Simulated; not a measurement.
input.yaml

```yaml
crystal:
  lattice:
    - [4.1533437747, 0.0, 0.0]
    - [-2.0766718873, 3.5969012195, 0.0]
    - [0.0, 0.0, 2.6150159259]
  atoms:
    - { symbol: Os, position: [1.0, 1.0, 0.0] }
    - { symbol: Os, position: [0.3333333333, 0.6666666667, 0.5] }
    - { symbol: Os, position: [0.6666666667, 0.3333333333, 0.5] }
hamiltonian:
  xc: revpbe
  pseudopotentials:
    kind: paw
    paw:
      Os: "pseudopotentials/Os.paw"
basis:
  ecutwfc: 420
  fft_grid_basis: typed
kpoints:
  mp_grid: { grid: [10, 10, 13], shift: [0, 0, 0] }
magnetization:
  spin_polarized: false
scf:
  occupations: { method: fermi_dirac, width: 0.1 }
  lower_state_search: "off"
output:
  stress: true
```

and its output:

```
Engine: dft, aarch64-unknown-linux-gnu
Pseudopotentials: kind: paw
Pseudopotential: Os, paw, valence charge 16, recommended cutoff 420 eV (normal) 
Functional definition: revPBE
  parameter kappa = 1.245
  parameter beta = 0.06672455060314922
  exchange = pbe_x(kappa = kappa, mu = beta*pi^2/3)
  correlation = pbe_c(beta = beta)
Crystal: 3 atoms, lattice volume = 39.066 Å³
Basis set: ecut = 420 eV, 771 PW (Γ)
Bands: 29, of which v1, the nominal top of the filled ones, is band 24 counted from 1 (23 counted from 0)
Symmetry: 24 space group operations
Space group: P6/mmm (ITA 191), of the structure as read, at distance tolerance 3.4e-5 Å
k-points: 98 of 1300
Non-local potential: Os, projectors of the file, l = 0: 3, l = 1: 2, l = 2: 2, l = 3: 1
PAW form: soft (Blöchl's): semilocal exchange-correlation on the pseudo side does not see the compensation charge
PAW frozen core: Os, regenerated for the run's functional, and the local potential with it (the file was generated under x = pbe(κ = 0.804, μ = 0.2195149727645171), c = pbe(β = 0.06672455060314922))
PAW one-centre angular grid: Os, 590 points (default); XC on 64 Gauss nodes
Initial density: superposition of atomic densities (neutral atoms: chi_scale 0, normalization atom), corrected by the library's trained network
Initial wavefunctions: pseudopotential atomic-orbital guess
Functional: x = revpbe(κ = 1.245, μ = 0.2195149727645171), c = pbe(β = 0.06672455060314922)
SCF iter   1: F=—  HF=-34179.845044 eV  |F-HF|=—  |Δ(HF+E_count)|=         —  Δρ=1.21e-2  dr2=2.40e-2  ethr=1.77e-3  ⟨swp⟩=5.2  Hψ=10285  notcnv=0
SCF iter   2: F=—  HF=-34179.845255 eV  |F-HF|=—  |Δ(HF+E_count)|=   2.11e-4  Δρ=6.91e-3  dr2=9.07e-3  ethr=4.99e-5  ⟨swp⟩=1.2  Hψ=3664  notcnv=0
SCF iter   3: F=—  HF=-34179.845384 eV  |F-HF|=—  |Δ(HF+E_count)|=   1.29e-4  Δρ=3.78e-4  dr2=2.80e-5  ethr=1.89e-5  ⟨swp⟩=2.1  Hψ=4185  notcnv=0
SCF iter   4: F=—  HF=-34179.845396 eV  |F-HF|=—  |Δ(HF+E_count)|=   1.15e-5  Δρ=9.00e-5  dr2=2.57e-6  ethr=5.83e-8  ⟨swp⟩=2.0  Hψ=4915  notcnv=0
iter 5 did not close the SCF: its close was put off for the readings that it lacked (scf_convergence_deferred on its scf_iter line)
SCF iter   5: F=-34179.845395 eV  HF=-34179.845395 eV  |F-HF|=1.59e-8  |Δ(HF+E_count)|=   4.15e-7  Δρ=1.52e-5  dr2=2.39e-8  ethr=5.35e-9  ⟨swp⟩=2.1  Hψ=4596  notcnv=0
SCF iter   6: F=-34179.845395 eV  HF=-34179.845395 eV  |F-HF|=1.11e-9  |Δ(HF+E_count)|=   2.24e-8  Δρ=2.55e-6  dr2=1.90e-9  ethr=4.97e-11  ⟨swp⟩=1.9  Hψ=9335  notcnv=0
SCF 1 converged in 6 iterations: F = -34179.845395 eV  dr2 = 1.90e-9
SCF converged after 6 iterations
Free energy (F): -34179.845395 eV
Harris-Foulkes:  -34179.845395 eV  (|F-HF|=1.11e-9)
Internal energy: -34179.783956 eV  (E = F + TS)
E sigma→0 (E₀):  -34179.814676 eV
Entropy (-TS):   -0.061439 eV (-20.480 meV/atom)
Fermi energy:    28.603451 eV
--- Per-component energies (eV) ---
  E_band       = -91.063855
  E_kinetic    = 1703.123076
  E_local      = -2164.969795  (includes V_loc(G=0)·N_el)
  E_nonlocal   = -3.827633
  E_hartree    = 932.129702
  E_xc         = -806.256761
  E_vxc        = -859.621604  (∫ρ·V_xc dr)
  E_paw        = -27065.793003  (= ΣΔE_a)
  E_vpaw       = -630.028824  (= ΣTr[D̂ρ^β])
  E_aug_tail   = -0.000220  (compensation charges beyond the density's cutoff)
  E_ewald      = -6774.136784
  E_core_change = -0.052537  (= ΣΔE_core)
  E_smearing   = -0.061439  (= −TS)
  E_closure    = 0.000000  (closes the sum)
  Σ components = -34179.845395   (vs F -34179.845395, Δ=0.00e0)
--- Stress (GPa, compression-positive) ---
       65.076594       0.000000       0.000000
       -0.000000      65.076594       0.000000
        0.000000       0.000000      56.917160
  P = ⅓ Tr σ = 62.3568 GPa (623.568 kbar)
```

The revPBE equation of state behind this (3 atoms in its input) took 2.2 s on 2 threads (processor not recorded). The program was a development build.
